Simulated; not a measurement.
**Strain and the gap of GaSb (zincblende)**

GaSb built on the zincblende prototype, relaxed with r2SCAN in a PAW code. It is cubic, F-43m (No. 216); a = 6.132 Å in the conventional setting, 28.82 Å³ an atom. Ga has 4 Sb at 2.66 Å; Sb has 4 Ga at 2.66 Å.

The axes x, y and z are those of this cell:
```
Ga Sb
1.0
     0.00000    3.06588    3.06588
     3.06588    0.00000    3.06588
     3.06588    3.06588    0.00000
Ga Sb
1 1
Direct
  0.00000 0.00000 0.00000
  0.25000 0.25000 0.25000
```

Unstrained: The r2SCAN gap is direct at Γ: 0.414 eV. The HSE06 gap is direct at Γ: 0.772 eV. Meshes: r2SCAN 8×8×8, HSE06 6×6×6. Strains are changes of length per length. After each strain the atoms were relaxed again with r2SCAN within the symmetry that the strain leaves, so tilts or polar shifts that break it weren't tested; points keep the names that they have in the unstrained zone. Calculated for a static, non-magnetic cell.

Changes of the least gap in eV (an overlap counts as a negative gap):
```csv
strain,volume change (%),space group,r2SCAN,HSE06,"energy rise, r2SCAN (meV/atom)"
"epitaxial -4.18 % in the plane normal to [111], free normal strain +1.95 %",-6.4,R3m,-0.023,-0.041,43.6
"biaxial -4.15 % in x and y, z held",-8.1,I-4m2,+0.340,+0.326,42.7
uniaxial -0.77 % along [111],-0.8,R3m,+0.020,+0.022,0.6
```

Epitaxial -4.18 % in the plane normal to [111], free normal strain +1.95 %. HSE06: the gap goes from 0.772 to 0.731 eV (-0.041 eV); it turns from direct (Γ) to indirect (Γ → L [(0, 0, 1/2)]); with r2SCAN the top three valence levels at Γ, degenerate before, become 2+1 from the top over 657 meV. Stress change with r2SCAN, compression positive: xx +4.15, yy +4.15, zz +4.15, xy -2.08, xz -2.08, yz -2.08 GPa.

Biaxial -4.15 % in x and y, z held. HSE06: the gap goes from 0.772 to 1.098 eV (+0.326 eV); it turns from direct (Γ) to indirect (Γ → L [(0, 0, 1/2)]); with r2SCAN the top three valence levels at Γ, degenerate before, become 2+1 from the top over 296 meV. Stress change with r2SCAN, compression positive: xx +6.29, yy +6.29, zz +3.94 GPa.

Uniaxial -0.77 % along [111], other directions held. HSE06: the gap goes from 0.772 to 0.794 eV (+0.022 eV); with r2SCAN the top three valence levels at Γ, degenerate before, become 1+2 from the top over 58 meV. Stress change with r2SCAN, compression positive: xx +0.42, yy +0.42, zz +0.42, xy +0.23, xz +0.23, yz +0.23 GPa.

Spin-orbit coupling is left out, which matters wherever the heavy atoms make up the band edges.

The meshes of the hybrids are coarse, so their gaps aren't converged to the digits shown.

The splittings at Γ are without spin-orbit coupling, which regroups them where it is of like size or larger.

Wall time of the runs with 2 atoms in the input: r2SCAN single point (4 runs), 2.6 to 8.9 s each; HSE06 single point (4 runs), 38 to 95 s each. They ran on 4 threads of Arm Neoverse V2 (where recorded). Each time covers all that its run computed. Some hosts were shared, so the times are rough. The program was a development build.
